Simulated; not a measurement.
Cu started on a Ga site and Cu started on a Ga site, 5.90 Å apart on the ideal sites in spinel ZnGa2O4, 56 atoms, charge 0 (first site at 0.500, 0.500, 0.500 in fractions of the cell)

All numbers come from an electronic-structure code (PAW, plane waves, no spin–orbit coupling) at the single k point (¼, ¼, ¼) without its symmetry partners. The atoms were relaxed with PBEsol in a fixed cell; other functionals are single points on those atoms unless said otherwise. The valence top and gap of the host come from its small cell on a dense mesh, with the band extrema sought between the mesh points, lined up by the mean potential, PBEsol gap 2.50 eV, r²SCAN gap 3.20 eV.

Cell: a = 8.340 Å, b = 8.340 Å, c = 8.340 Å, α = 90.00°, β = 90.00°, γ = 90.00°.

Nearest atoms after relaxation, from the placed atom (for vacancies from the middle of the vacant sites): O at 2.00 Å, O at 2.00 Å, O at 2.01 Å, O at 2.01 Å, O at 2.01 Å, O at 2.01 Å, Ga at 2.94 Å, Ga at 2.94 Å.

Chemical potentials μ are those of reference phases of the elements at zero temperature by the same functional (the usual solids, diamond for C, grey Sn, and the molecules H2, N2, O2, F2, Cl2, Br2 and S8).

| functional | E(defect) − E(host) − Σ nμ + q·E_VBM (eV) | monopole (eV) | alignment (eV) | formation energy at E_F = VBM (eV) | moment (μB) | wall time, shared host |
| --- | --- | --- | --- | --- | --- | --- |
| PBEsol | 8.03 | 0.00 | 0.00 | 8.03 | 4.0 | 4.4 s on NVIDIA GB200 (relaxation) |

Estimate the formation energy and moment that r²SCAN gives on these atoms.

7.63 eV at E_F = VBM, moment 4.0 μB.

r²SCAN one-electron levels near the gap (the ten most localised at most), from the host's valence top:

```csv
level (eV),spin,filling,atoms sharing it,element of the atom with most weight
-0.23,down,1.00,28.6,spread
-0.06,up,1.00,31.6,spread
0.14,up,1.00,19.7,spread
0.22,up,1.00,16.6,Cu
0.33,up,1.00,16.7,Cu
0.37,up,1.00,12.8,Cu
1.76,down,0.00,6.7,Cu
1.87,down,0.00,6.8,Cu
1.98,down,0.00,7.0,Cu
2.07,down,0.00,6.9,Cu
```

PBEsol tends to spread a hole over several anions where a hybrid would trap it on one, and single points on PBEsol atoms lack that distortion.

All elements are taken at their own reference at once; growth conditions shift these energies, within the limits that competing phases set.

One k point and a cell of this size can leave errors of several tenths of an eV in such numbers.
